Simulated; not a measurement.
# Co3W: the cost of one run

Method: DFT PBE, scalar-relativistic, plane waves, PAW.

1 further run of the same task is left out (set aside as unsound or not needed).

**1. The structure to begin with**

It takes space group P-6m2 (No. 187, hexagonal). Conventional cell: a = 2.646 Å, b = 2.646 Å, c = 8.210 Å, α = 90.00°, β = 90.00°, γ = 120.00°. Co (site symmetry 3m) is surrounded by 9 Co at 2.47 to 2.65 Å and 3 W at 2.65 Å. Co (site symmetry -6m2) is surrounded by 12 Co at 2.47 to 2.65 Å. W (site symmetry -6m2) has 6 W at 2.65 Å and 6 Co at 2.65 Å as nearest neighbours.

Coordinates:

```cif
data_structure
_symmetry_space_group_name_H-M 'P-6m2'
_symmetry_Int_Tables_number 187
_cell_length_a 2.6455
_cell_length_b 2.6455
_cell_length_c 8.2105
_cell_angle_alpha 90.000
_cell_angle_beta 90.000
_cell_angle_gamma 120.000
_cell_volume 49.76
loop_
_atom_site_label
_atom_site_type_symbol
_atom_site_symmetry_multiplicity
_atom_site_Wyckoff_symbol
_atom_site_fract_x
_atom_site_fract_y
_atom_site_fract_z
_atom_site_occupancy
Co1 Co 2 h 0.33333 0.66667 0.26339 1
Co2 Co 1 f 0.66667 0.33333 0.50000 1
W1 W 1 e 0.66667 0.33333 0.00000 1
```

The cell was relaxed beforehand at this level, from a generated guess; it is a trial structure. At a tolerance of 0.05 Å it has space group P-6m2 (No. 187); it has 12.44 Å³/atom, an uncorrected energy of +0.21 eV/atom over the elements.

**2. Static run: bands, density of states and charges**

input.yaml

```yaml
crystal:
  lattice:
    - [2.6455175859, 0.0, 0.0]
    - [-1.322758793, 2.2910854356, 0.0]
    - [0.0, 0.0, 8.2104640751]
  atoms:
    - { symbol: Co, position: [0.3333333333, 0.6666666667, 0.2633882741], spin: 1.46 }
    - { symbol: Co, position: [0.3333333333, 0.6666666667, 0.7366117259], spin: 1.46 }
    - { symbol: Co, position: [0.6666666667, 0.3333333333, 0.5], spin: 1.94 }
    - { symbol: W, position: [0.6666666667, 0.3333333333, 0.0], spin: -0.11 }
basis:
  ecutwfc: 420
kpoints:
  mp_grid: { grid: [18, 18, 6] }
  band_path:
    path:
      - [[0.0, 0.0, 0.0], [0.5, 0.0, 0.0], [0.33333333, 0.33333333, 0.0], [0.0, 0.0, 0.0], [0.0, 0.0, 0.5], [0.5, 0.0, 0.5], [0.33333333, 0.33333333, 0.5], [0.0, 0.0, 0.5]]
      - [[0.5, 0.0, 0.5], [0.5, 0.0, 0.0]]
      - [[0.33333333, 0.33333333, 0.5], [0.33333333, 0.33333333, 0.0]]
    npoints: 14
hamiltonian:
  xc: pbe
scf:
  occupations: { method: gaussian, width: 0.1 }
  n_extra_bands: 10
output:
  forces: true
  stress: true
  eigenvalues: true
  populations: true
  dos: { projected: true, de: 0.02, nscf_kmesh: { grid: [22, 22, 8] } }
  bader: true
magnetization:
  spin_polarized: true
checkpoint:
  read: start.run
  write: ck
  compress: false
  write_wavefunctions: false
  write_every: 100000
```

On the command line:

```bash
> dft run input.yaml --threads 4 --pin off --max-ram 8192MiB --backend cpu --events-out ev --progress --plain --runs-dir out
```

**Question.** How long does this run take on 4 threads of Intel Xeon at 2.70GHz, shared host, and how much memory does it need?

About 66 s, with a peak of 0.78 GiB.
